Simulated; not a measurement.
# A strain series on MgSe (rocksalt): biaxial in x and y, z held

Rocksalt MgSe, relaxed with r2SCAN, then strained (biaxial in x and y, z held; changes of length per length, axes as in the cell below) with the atoms relaxed again within the symmetry that is left. Space group Fm-3m (No. 225), cubic; a = 5.473 Å in the conventional setting, 20.49 Å³ an atom. Mg has 6 Se at 2.74 Å; Se has 6 Mg at 2.74 Å. No spin polarisation and no zero-point or thermal motion.

```xyz
2
Lattice="0.0000 2.7363 2.7363 2.7363 0.0000 2.7363 2.7363 2.7363 0.0000" Properties=species:S:1:pos:R:3 pbc="T T T"
Mg    0.0000    0.0000    0.0000
Se    2.7363    2.7363    2.7363
```

Gaps are the least over each mesh (PBE 8×8×8, r2SCAN 8×8×8, HSE06 6×6×6 when unstrained) and the special points, which keep their unstrained names; stress is the change from the unstrained cell, compression positive.

```csv
strain (%),"gap, PBE (eV)","gap, r2SCAN (eV)","gap, HSE06 (eV)","edges, HSE06","in-plane stress, r2SCAN (GPa)","energy rise, r2SCAN (meV/atom)"
-4.2,1.758,2.433,2.610,Γ → X,+8.93,42.4
-0.76,1.794,2.467,2.645,Γ → X,+1.29,1.2
0.0,1.805,2.477,2.656,Γ → X,0.00,0.0
```

Question: Estimate the row for a strain of +4.81 %.

Answer:
```csv
strain (%),"gap, PBE (eV)","gap, r2SCAN (eV)","gap, HSE06 (eV)","edges, HSE06","in-plane stress, r2SCAN (GPa)","energy rise, r2SCAN (meV/atom)"
+4.81,1.477,2.131,2.286,Γ → X,-5.73,40.5
```

Between zero and the nearest strains the slope of the HSE06 gap against strain is +0.014 eV per percent for negative and -0.077 for positive strain; it falls either way, as happens when edge states split or other valleys take over.

The runs are scalar-relativistic, without spin-orbit coupling.

The meshes of the hybrids are coarse, so their gaps aren't converged to the digits shown.

Wall-clock times with 2 atoms in the input: PBE single point (4 runs), 0.97 to 1.9 s each; r2SCAN single point (4 runs), 2.1 to 3.9 s each; HSE06 single point (4 runs), 24 to 49 s each. They ran on 2 to 4 threads of Arm Neoverse V1 (where recorded). Launch command of the longest: `dft run input.yaml --threads 2 --pin off --max-ram 2211MiB --backend cpu --events-out ev --progress --plain --runs-dir out`. The times give a sense of scale, and aren't a controlled comparison. Some hosts were shared, so the times are rough. The program was a development build.
